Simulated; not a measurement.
Method: DFT PBE, scalar-relativistic, plane waves, PAW. Each cell gets a short relaxation within its symmetry: 420 eV, a coarse mesh through Γ, smearing of 0.2 eV, at most 16 steps to 0.08 eV/Å and 0.8 GPa. No spin polarisation. Energies are free energies per atom, good to about 0.1 eV/atom between metallic cells, end volumes are rough, and groups of ends are read at 0.1 Å.

Two trial cells of Mg3Sn3N, not yet relaxed:

A.

```yaml
crystal:
  lattice:
    - [6.13918, 0.00000, 0.00000]
    - [-3.06959, 5.31668, 0.00000]
    - [0.00000, 0.00000, 5.09602]
  atoms:
    - { symbol: Mg, position: [0.24688, 0.00000, 0.33717] }
    - { symbol: Mg, position: [0.00000, 0.24688, 0.33717] }
    - { symbol: Mg, position: [0.75312, 0.75312, 0.33717] }
    - { symbol: Sn, position: [0.76127, 0.00000, 0.92587] }
    - { symbol: Sn, position: [0.00000, 0.76127, 0.92587] }
    - { symbol: Sn, position: [0.23873, 0.23873, 0.92587] }
    - { symbol: N, position: [0.00000, 0.00000, 0.98739] }
```

B.

```yaml
crystal:
  lattice:
    - [2.91667, 1.68394, 5.01050]
    - [-2.91667, 1.68394, 5.01050]
    - [0.00000, -3.36787, 5.01050]
  atoms:
    - { symbol: Mg, position: [0.50000, 0.00000, 0.00000] }
    - { symbol: Mg, position: [0.00000, 0.00000, 0.50000] }
    - { symbol: Mg, position: [0.00000, 0.50000, 0.00000] }
    - { symbol: Sn, position: [0.00000, 0.50000, 0.50000] }
    - { symbol: Sn, position: [0.50000, 0.50000, 0.00000] }
    - { symbol: Sn, position: [0.50000, 0.00000, 0.50000] }
    - { symbol: N, position: [0.00000, 0.00000, 0.00000] }
```

**Question.** Compare their energies before and after the relaxation.

**Answer.** As given, B is lower by 3.82 eV/atom. Relaxed, A is lower by 0.44 eV/atom, so the order turns round. A goes from P31m at 23.8 Å³/atom to P31m at 21.9 Å³/atom and gains 4.43 eV/atom. B goes from R-3m at 21.1 Å³/atom to R-3m at 22.3 Å³/atom and gains 0.17 eV/atom. The closest pair in A goes from Sn–N at 1.50 Å to Mg–N at 2.11 Å. The closest pair in B goes from Sn–N, Mg–Mg and Sn–Sn at 2.92 Å to Mg–N and Mg–Sn at 2.85 Å. At the end: counting Mg or Sn atoms around N (for each partner element, those within 1.25 times its shortest distance or 1.15 times the sum of covalent radii, where it is the nearest in units of that sum or under 1.3; a plus sign parts groups by distance over the sum of covalent radii; the shortest distance is added where it exceeds 1.18 times the sum of covalent radii), A has N 3+3 and B has N 6 from 2.9 Å. The lowest end among all the guesses of this search lies 0.23 eV/atom under the better of the two.

Run times: of two of the runs behind this (PBE cell relaxation; inputs of 7 atoms), the shorter took 32 s of wall time and the longer 62 s, on one thread of Arm Neoverse V2. Launch command: `dft run input.yaml --threads 1 --pin off --max-ram 2560MiB --backend cpu --events-out ev --progress --plain --runs-dir out`. The hosts were shared, so the times are rough. The program was a development build.
